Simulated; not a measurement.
# InSb: short molecular dynamics of a 16-atom cell

How do the atoms of InSb (rocksalt) move when started on their sites? Runs: PBE, 40 steps of 1.5 fs under a Nosé-Hoover thermostat at 200 K; r2SCAN, 40 steps of 3 fs under a Nosé-Hoover thermostat at 800 K. The cell is a 2×2×2 supercell of the structure relaxed with r2SCAN.

Method: DFT, plane waves, PAW, no spin polarisation.

## Step 1: The system as given

The cell holds 16 atoms (In8Sb8): a = 8.605 Å, b = 8.605 Å, c = 8.605 Å, α = 60.00°, β = 60.00°, γ = 60.00°.

As a file:

```xyz
16
Lattice="0.0000 6.0844 6.0844 6.0844 0.0000 6.0844 6.0844 6.0844 0.0000" Properties=species:S:1:pos:R:3 pbc="T T T"
In    0.0000    0.0000    0.0000
Sb    3.0422    3.0422    3.0422
In    3.0422    3.0422    0.0000
Sb    6.0844    6.0844    3.0422
In    3.0422    0.0000    3.0422
Sb    6.0844    3.0422    6.0844
In    6.0844    3.0422    3.0422
Sb    9.1266    6.0844    6.0844
In    0.0000    3.0422    3.0422
Sb    3.0422    6.0844    6.0844
In    3.0422    6.0844    3.0422
Sb    6.0844    9.1266    6.0844
In    3.0422    3.0422    6.0844
Sb    6.0844    6.0844    9.1266
In    6.0844    6.0844    6.0844
Sb    9.1266    9.1266    9.1266
```

## Step 2: Run 1: PBE

input.yaml

```yaml
crystal:
  lattice:
    - [0.0, 6.0844212426, 6.0844212426]
    - [6.0844212426, 0.0, 6.0844212426]
    - [6.0844212426, 6.0844212426, 0.0]
  atoms:
    - { symbol: In, position: [0.0, 0.0, 0.0] }
    - { symbol: Sb, position: [0.25, 0.25, 0.25] }
    - { symbol: In, position: [0.0, 0.0, 0.5] }
    - { symbol: Sb, position: [0.25, 0.25, 0.75] }
    - { symbol: In, position: [0.0, 0.5, 0.0] }
    - { symbol: Sb, position: [0.25, 0.75, 0.25] }
    - { symbol: In, position: [0.0, 0.5, 0.5] }
    - { symbol: Sb, position: [0.25, 0.75, 0.75] }
    - { symbol: In, position: [0.5, 0.0, 0.0] }
    - { symbol: Sb, position: [0.75, 0.25, 0.25] }
    - { symbol: In, position: [0.5, 0.0, 0.5] }
    - { symbol: Sb, position: [0.75, 0.25, 0.75] }
    - { symbol: In, position: [0.5, 0.5, 0.0] }
    - { symbol: Sb, position: [0.75, 0.75, 0.25] }
    - { symbol: In, position: [0.5, 0.5, 0.5] }
    - { symbol: Sb, position: [0.75, 0.75, 0.75] }
kpoints:
  mp_grid: { grid: [2, 2, 2] }
hamiltonian:
  xc: pbe
scf:
  occupations: { method: fermi_dirac, width: 0.02 }
md:
  ensemble: nvt_nose_hoover
  temperature: 200
  timestep: 1.5
  n_steps: 40
  initial_velocities: maxwell_boltzmann
  seed: 6893
```

The run is started by

```bash
$ dft run input.yaml --threads 4 --pin off --max-ram 3686MiB --backend cpu --events-out ev --progress --plain --runs-dir out
```

The log of the run, shortened:

```text
Warning: md: disabling space-group detection — thermal motion breaks the input geometry's symmetry, so no spatial operation reduces the k-mesh or symmetrises the density; time reversal is kept, so that k and −k are solved as one point where they differ and the mesh holds both, and exact [...]
Warning: RAYON_NUM_THREADS=4 ignored (pool sized by the plan → 4); use --threads N
[...]
Pseudopotentials: kind: paw
Pseudopotential: In, paw, valence charge 13, recommended cutoff 420 eV (normal), In.paw
Pseudopotential: Sb, paw, valence charge 15, recommended cutoff 420 eV (normal), Sb.paw
Functional definition: PBE
[...]
Crystal: 16 atoms, lattice volume = 450.493 Å³
Basis set: ecut = 420 eV, 8801 PW (Γ), exchange–correlation on 120×120×120 points (8 copies of the dense FFT grid, shifted against one another)
Bands: 135, of which v1, the nominal top of the filled ones, is band 112 counted from 1 (111 counted from 0)
Symmetry: 1 space group operations
k-points: 8
[...]
SCF iter   1: F=—  HF=-96655.679001 eV  |F-HF|=—  |Δ(HF+E_count)|=         —  Δρ=5.53e-3  dr2=2.80e-1  ethr=1.77e-3  ⟨swp⟩=6.5  Hψ=4111  notcnv=0  defer=3
[...]
md step     0: t =     0.00 fs  T =   200.0 K  F+E_penalty+E_count = -96655.57315904 eV  E_kin = 0.387780 eV  conserved = -96655.18537905 eV  (8 SCF iters)
[...]
md step    10: t =    15.00 fs  T =   214.5 K  F+E_penalty+E_count = -96655.60140082 eV  E_kin = 0.415870 eV  conserved = -96655.18541159 eV  (7 SCF iters)
[...]
md step    20: t =    30.00 fs  T =   244.1 K  F+E_penalty+E_count = -96655.66062849 eV  E_kin = 0.473294 eV  conserved = -96655.18545253 eV  (6 SCF iters)
[...]
md step    30: t =    45.00 fs  T =   265.2 K  F+E_penalty+E_count = -96655.70849514 eV  E_kin = 0.514107 eV  conserved = -96655.18547121 eV  (6 SCF iters)
[...]
md step    39: t =    58.50 fs  T =   266.5 K  F+E_penalty+E_count = -96655.72470431 eV  E_kin = 0.516803 eV  conserved = -96655.18546632 eV  (2 SCF iters)
[...]
md step    40: t =    60.00 fs  T =   265.8 K  F+E_penalty+E_count = -96655.72516622 eV  E_kin = 0.515311 eV  conserved = -96655.18546484 eV  (6 SCF iters)
SCF converged after 6 iterations
Free energy (F): -96655.725166 eV
[...]
E sigma→0 (E₀):  -96655.709149 eV
Entropy (-TS):   -0.032034 eV (-2.002 meV/atom)
Fermi energy:    9.739401 eV
[...]
--- Forces (eV/Å), atoms counted from 1 ---
  atom   1  In     0.07632862     0.05010958    -0.51600475
  atom   2  Sb     0.00970409    -0.05218067    -0.07676101
  atom   3  In    -0.52668076     0.07841328    -0.07662260
  atom   4  Sb     0.01376621    -0.01687665     0.17471461
  atom   5  In     0.21335400    -0.00599970     0.47904398
  atom   6  Sb    -0.10792321     0.20354438     0.20658054
  atom   7  In     0.43982005    -0.00718151    -0.01619914
  atom   8  Sb    -0.04714587     0.24777681     0.10328724
[...]
--- MD trajectory: 40 steps, t = 0.0 → 60.0 fs ---
  final state: T = 265.8 K   F+E_penalty+E_count = -96655.72516622 eV   E_kin = 0.515311 eV
  conserved energy: peak-to-peak 9.253e-5 eV (5.783e-6 eV/atom) over 60.0 fs
```

Wall time 2.7 min (4 threads of Arm Neoverse V2, shared host); peak memory 1.9 GiB.

## Step 3: The trajectory

One step in 3; energies are changes from step 0; msd is the mean square displacement from the start, the centre of mass held:

| time (fs) | T (K) | potential energy change (meV/atom) | conserved energy change (meV/atom) | msd Sb (Å²) | msd In (Å²) |
| --- | --- | --- | --- | --- | --- |
| 0.0 | 200 | 0.0 | 0.00 | 0.000 | 0.000 |
| 4.5 | 201 | -0.2 | 0.00 | 0.000 | 0.000 |
| 9.0 | 206 | -0.7 | 0.00 | 0.000 | 0.000 |
| 13.5 | 212 | -1.5 | 0.00 | 0.001 | 0.001 |
| 18.0 | 220 | -2.4 | 0.00 | 0.001 | 0.001 |
| 22.5 | 229 | -3.5 | 0.00 | 0.002 | 0.002 |
| 27.0 | 238 | -4.7 | 0.00 | 0.003 | 0.003 |
| 31.5 | 247 | -5.8 | 0.00 | 0.004 | 0.004 |
| 36.0 | 255 | -6.9 | -0.01 | 0.006 | 0.005 |
| 40.5 | 261 | -7.8 | -0.01 | 0.008 | 0.007 |
| 45.0 | 265 | -8.5 | -0.01 | 0.010 | 0.008 |
| 49.5 | 267 | -9.0 | -0.01 | 0.013 | 0.009 |
| 54.0 | 268 | -9.3 | -0.01 | 0.016 | 0.011 |
| 58.5 | 267 | -9.5 | -0.01 | 0.019 | 0.012 |
| 60.0 | 266 | -9.5 | -0.01 | 0.020 | 0.013 |

time (fs), T (K) and a bar:
```
      0.0        200 
      3.0        201 
      4.5        201 #
      7.5        204 ##
     10.5        207 ###
     13.5        212 #####
     15.0        214 ######
     18.0        220 #########
     21.0        226 ###########
     24.0        232 ##############
     25.5        235 ################
     28.5        241 ##################
     31.5        247 #####################
     34.5        252 #######################
     36.0        255 ########################
     39.0        259 ##########################
     42.0        262 ############################
     45.0        265 #############################
     46.5        266 #############################
     49.5        267 ##############################
     52.5        268 ##############################
     55.5        268 ##############################
     57.0        267 ##############################
     60.0        266 #############################
```

Pair distribution over the second half of the run:

| r (Å) | g In–Sb |
| --- | --- |
| 0.68 | 0.00 |
| 0.84 | 0.00 |
| 1.00 | 0.00 |
| 1.16 | 0.00 |
| 1.32 | 0.00 |
| 1.48 | 0.00 |
| 1.64 | 0.00 |
| 1.80 | 0.00 |
| 1.96 | 0.00 |
| 2.12 | 0.00 |
| 2.28 | 0.00 |
| 2.44 | 0.00 |
| 2.60 | 0.00 |
| 2.76 | 0.18 |
| 2.92 | 5.66 |
| 3.08 | 11.10 |
| 3.24 | 1.21 |
| 3.40 | 0.05 |

First peaks of g(r) that rise above 1 (not always the tallest), and, where a minimum follows, the mean number of second-named atoms round a first-named one up to the next minimum:

| pair | peak (Å) | height | minimum (Å) | neighbours |
| --- | --- | --- | --- | --- |
| In–Sb | 3.00 | 11.2 | - | - |

## Step 4: Snapshots as a file

Positions (Å) and forces (eV/Å):

```xyz
16
Lattice="0.000 6.084 6.084 6.084 0.000 6.084 6.084 6.084 0.000" Properties=species:S:1:pos:R:3:forces:R:3 pbc="T T T" time_fs=10.5 T=207 dE=-0.0146
In   -0.013   -0.002    0.015   -0.016    0.022    0.000
Sb    3.071    3.038    3.050    0.259   -0.055   -0.021
In    3.052    3.028    0.013    0.023    0.017    0.012
Sb    6.100    6.081    3.027    0.072   -0.018   -0.177
In    3.044    0.000    3.018    0.064    0.008    0.007
Sb    6.071    3.048    6.080   -0.123    0.069    0.052
In    6.086    3.041    3.039   -0.015   -0.002   -0.014
Sb    9.129    6.109    6.101    0.035    0.216    0.237
In    0.009    3.052    3.051   -0.048   -0.006   -0.058
Sb    3.042    6.072    6.094   -0.023   -0.143    0.057
In    3.059    6.071    3.045    0.031    0.038   -0.038
Sb    6.067    9.119    6.079   -0.285   -0.105   -0.070
In    3.013    3.052    6.088    0.105   -0.016    0.028
Sb    6.085    6.088    9.119   -0.098   -0.028   -0.086
In    6.065    6.086    6.068    0.013    0.000    0.058
Sb    9.130    9.129    9.127    0.008    0.002    0.013
16
Lattice="0.000 6.084 6.084 6.084 0.000 6.084 6.084 6.084 0.000" Properties=species:S:1:pos:R:3:forces:R:3 pbc="T T T" time_fs=19.5 T=223 dE=-0.0448
In   -0.025   -0.004    0.028   -0.016    0.035   -0.041
Sb    3.098    3.033    3.056    0.384   -0.095   -0.038
In    3.061    3.016    0.024   -0.006    0.031    0.014
Sb    6.114    6.078    3.012    0.101   -0.017   -0.230
In    3.046    0.000    2.997    0.116    0.013    0.052
Sb    6.059    3.053    6.076   -0.198    0.121    0.101
In    6.088    3.039    3.036    0.002   -0.008   -0.024
Sb    9.132    6.131    6.117    0.058    0.317    0.343
In    0.017    3.061    3.059   -0.082   -0.016   -0.116
Sb    3.041    6.061    6.102   -0.055   -0.220    0.032
In    3.073    6.060    3.047    0.047    0.078   -0.035
Sb    6.051    9.112    6.073   -0.393   -0.151   -0.088
In    2.989    3.061    6.092    0.173   -0.023    0.042
Sb    6.085    6.091    9.112   -0.176   -0.036   -0.125
In    6.048    6.088    6.054    0.042   -0.010    0.092
Sb    9.133    9.131    9.127    0.004   -0.019    0.021
16
Lattice="0.000 6.084 6.084 6.084 0.000 6.084 6.084 6.084 0.000" Properties=species:S:1:pos:R:3:forces:R:3 pbc="T T T" time_fs=30.0 T=244 dE=-0.0875
In   -0.039   -0.005    0.043   -0.003    0.042   -0.138
Sb    3.132    3.027    3.063    0.398   -0.115   -0.053
In    3.072    3.003    0.037   -0.097    0.049    0.002
Sb    6.131    6.075    2.994    0.097   -0.004   -0.190
In    3.049    0.000    2.973    0.165    0.016    0.151
Sb    6.044    3.060    6.072   -0.230    0.167    0.150
In    6.090    3.037    3.032    0.068   -0.016   -0.031
Sb    9.135    6.160    6.138    0.062    0.355    0.349
In    0.025    3.071    3.067   -0.102   -0.031   -0.180
Sb    3.040    6.046    6.112   -0.105   -0.269   -0.077
In    3.090    6.047    3.049    0.051    0.122    0.008
Sb    6.029    9.103    6.066   -0.365   -0.166   -0.071
In    2.963    3.070    6.097    0.210   -0.030    0.044
Sb    6.084    6.094    9.103   -0.231   -0.027   -0.121
In    6.028    6.090    6.039    0.098   -0.032    0.108
Sb    9.136    9.133    9.128   -0.015   -0.061    0.047
16
Lattice="0.000 6.084 6.084 6.084 0.000 6.084 6.084 6.084 0.000" Properties=species:S:1:pos:R:3:forces:R:3 pbc="T T T" time_fs=40.5 T=261 dE=-0.1241
In   -0.052   -0.007    0.056    0.018    0.047   -0.267
Sb    3.170    3.021    3.070    0.306   -0.109   -0.064
In    3.081    2.990    0.051   -0.232    0.063   -0.022
Sb    6.149    6.072    2.973    0.068    0.002   -0.084
In    3.053    0.000    2.951    0.198    0.014    0.275
Sb    6.026    3.068    6.070   -0.210    0.194    0.181
In    6.093    3.036    3.028    0.176   -0.019   -0.031
Sb    9.139    6.192    6.162    0.036    0.342    0.283
In    0.032    3.080    3.073   -0.104   -0.047   -0.231
Sb    3.039    6.029    6.121   -0.163   -0.275   -0.232
In    3.107    6.036    3.052    0.042    0.157    0.073
Sb    6.003    9.092    6.058   -0.237   -0.167   -0.039
In    2.938    3.080    6.102    0.212   -0.041    0.037
Sb    6.080    6.097    9.093   -0.235   -0.006   -0.077
In    6.010    6.091    6.025    0.169   -0.056    0.104
Sb    9.140    9.135    9.129   -0.044   -0.099    0.094
16
Lattice="0.000 6.084 6.084 6.084 0.000 6.084 6.084 6.084 0.000" Properties=species:S:1:pos:R:3:forces:R:3 pbc="T T T" time_fs=49.5 T=267 dE=-0.1435
In   -0.064   -0.007    0.065    0.042    0.049   -0.386
Sb    3.204    3.014    3.075    0.180   -0.089   -0.072
In    3.087    2.979    0.062   -0.367    0.071   -0.047
Sb    6.165    6.069    2.956    0.039   -0.004    0.034
In    3.059    0.001    2.934    0.213    0.007    0.378
Sb    6.010    3.077    6.069   -0.168    0.204    0.196
In    6.096    3.034    3.024    0.292   -0.017   -0.025
Sb    9.143    6.221    6.185    0.000    0.308    0.203
In    0.037    3.088    3.076   -0.099   -0.062   -0.263
Sb    3.036    6.012    6.127   -0.213   -0.246   -0.374
In    3.123    6.028    3.054    0.026    0.180    0.136
Sb    5.980    9.082    6.052   -0.097   -0.165   -0.014
In    2.919    3.087    6.106    0.199   -0.058    0.028
Sb    6.076    6.099    9.083   -0.205    0.015   -0.026
In    5.996    6.092    6.014    0.228   -0.071    0.090
Sb    9.142    9.136    9.130   -0.071   -0.124    0.141
16
Lattice="0.000 6.084 6.084 6.084 0.000 6.084 6.084 6.084 0.000" Properties=species:S:1:pos:R:3:forces:R:3 pbc="T T T" time_fs=60.0 T=266 dE=-0.1520
In   -0.077   -0.008    0.073    0.076    0.050   -0.516
Sb    3.244    3.006    3.080    0.010   -0.052   -0.077
In    3.092    2.967    0.074   -0.527    0.078   -0.077
Sb    6.183    6.065    2.935    0.014   -0.017    0.175
In    3.067    0.001    2.918    0.213   -0.006    0.479
Sb    5.989    3.088    6.070   -0.108    0.204    0.207
In    6.103    3.032    3.019    0.440   -0.007   -0.016
Sb    9.147    6.257    6.212   -0.047    0.248    0.103
In    0.043    3.096    3.078   -0.091   -0.081   -0.286
Sb    3.031    5.991    6.131   -0.270   -0.176   -0.518
In    3.140    6.020    3.058    0.004    0.196    0.207
Sb    5.952    9.068    6.044    0.075   -0.160    0.003
In    2.898    3.095    6.112    0.174   -0.082    0.013
Sb    6.069    6.102    9.073   -0.148    0.037    0.038
In    5.981    6.092    6.002    0.285   -0.081    0.068
Sb    9.145    9.136    9.133   -0.101   -0.151    0.197
```

(Continued in part 2 of 2.)
